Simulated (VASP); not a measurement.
# AlAsH₆: constrained RPA: how the levels kept from screening move one pair's Coulomb integrals

AlAsH₆, molecule in box, 8 atoms in the cell. PBE, constrained RPA for the effective Coulomb interaction; PAW potentials Al_GW, As_GW, H_GW (PBE set).

Room added around the molecule (Å): 8; Target states: HOMO-1 to LUMO; Empty bands asked for: 460; Cutoff of the response function (eV): 80.

## Input

INCAR.step1:
```
SYSTEM = AlAsH6
ALGO     = Normal         ! electronic algorithm
EDIFF    = 1E-7           ! SCF threshold, eV
ENCUT    = 420            ! plane-wave cutoff, eV
GGA      = PE             ! functional
ISMEAR   = -1             ! smearing method
LASPH    = .True.         ! aspherical terms in the spheres
LCHARG   = .False.        ! write CHGCAR
LWAVE    = .True.         ! write WAVECAR
NELM     = 150            ! most SCF steps
PREC     = Accurate       ! precision mode
SIGMA    = 0.02           ! smearing width, eV
```

INCAR.step2, as INCAR.step1 but for:
```
- NELM = 150
+ LOPTICS = .True.
+ NBANDS = 467
+ NELM = 40
+ NELMIN = 12
```

INCAR.step3:
```
SYSTEM = AlAsH6
ALGO     = CRPA           ! electronic algorithm
ENCUT    = 420            ! plane-wave cutoff, eV
ENCUTGW  = 80             ! cutoff of the response function
GGA      = PE             ! functional
ISMEAR   = -1             ! smearing method
LASPH    = .True.         ! aspherical terms in the spheres
LCHARG   = .False.        ! write CHGCAR
LOCALIZED_BASIS= BLOCH        
LWAVE    = .False.        ! write WAVECAR
NBANDS   = 468            ! bands
NTARGET_STATES= 6 7 8        
PREC     = Accurate       ! precision mode
PRECFOCK = Fast         
SIGMA    = 0.02           ! smearing width, eV
```

INCAR.step4, as INCAR.step3 but for:
```
+ NCRPA_BANDS = 6 7 8
```

INCAR.step5 to INCAR.step6 change the same tag again: NCRPA_BANDS = 6 7 8 9 10, 5 6 7 8 9 10.

KPOINTS:
```
k-points
0
Gamma
  1 1 1
```

POSCAR:
```
AlAsH6
1.0
   11.4300000000      0.0000000000      0.0000000000
    0.0000000000     10.9300000000      0.0000000000
    0.0000000000      0.0000000000     12.2500000000
Al As H
1 1 6
Direct
    0.4849343900      0.5009469400      0.3797795900
    0.5672003600      0.4696477600      0.5800979700
    0.5497375300      0.3862351400      0.3265224500
    0.3498687700      0.4887968900      0.4109142900
    0.5385826800      0.6341674300      0.3615265400
    0.6375765500      0.5695745600      0.6338285700
    0.6501312300      0.3658325700      0.6042122500
    0.4840332500      0.4469945100      0.6734775500
```

Commands (each step's output is kept before the next begins):
```
cat potpaw_PBE.64/Al_GW/POTCAR potpaw_PBE.64/As_GW/POTCAR potpaw_PBE.64/H_GW/POTCAR > POTCAR
cp INCAR.step1 INCAR
mpirun -np 4 vasp_std > vasp.out
cp INCAR.step2 INCAR
mpirun -np 4 vasp_std > vasp.out
cp INCAR.step3 INCAR
mpirun -np 4 vasp_std > vasp.out
rm WFULL*.tmp
cp INCAR.step4 INCAR
mpirun -np 4 vasp_std > vasp.out
rm WFULL*.tmp
cp INCAR.step5 INCAR
mpirun -np 4 vasp_std > vasp.out
rm WFULL*.tmp
cp INCAR.step6 INCAR
mpirun -np 4 vasp_std > vasp.out
```

## Result

- Smallest screened Coulomb mean in the table (eV): 5.57
- Largest (eV): 5.70

The same integrals with different levels kept from screening:

| Transitions left out of the screening | Number of target states | Screened Coulomb mean (eV) | Screened exchange between states (eV) | Bare exchange between states (eV) |
|---|---|---|---|---|
| nothing | 3 | 5.57 | 0.30 | 0.54 |
| HOMO-1 to LUMO (bands 6 to 8) | 3 | 5.57 | 0.30 | 0.54 |
| HOMO-1 to LUMO+2 (bands 6 to 10) | 3 | 5.62 | 0.31 | 0.54 |
| HOMO-2 to LUMO+2 (bands 5 to 10) | 3 | 5.70 | 0.31 | 0.54 |

Target levels:

| Band | Energy (eV) | Occupation |
|---|---|---|
| 6 | -6.34 | 1.00 |
| 7 | -6.34 | 1.00 |
| 8 | -1.25 | 0.00 |

VASP 6.6.1 took 507 s on 4 cores (Intel Xeon Platinum 8259CL @ 2.50GHz (Skylake/Cascade Lake)), a shared host.
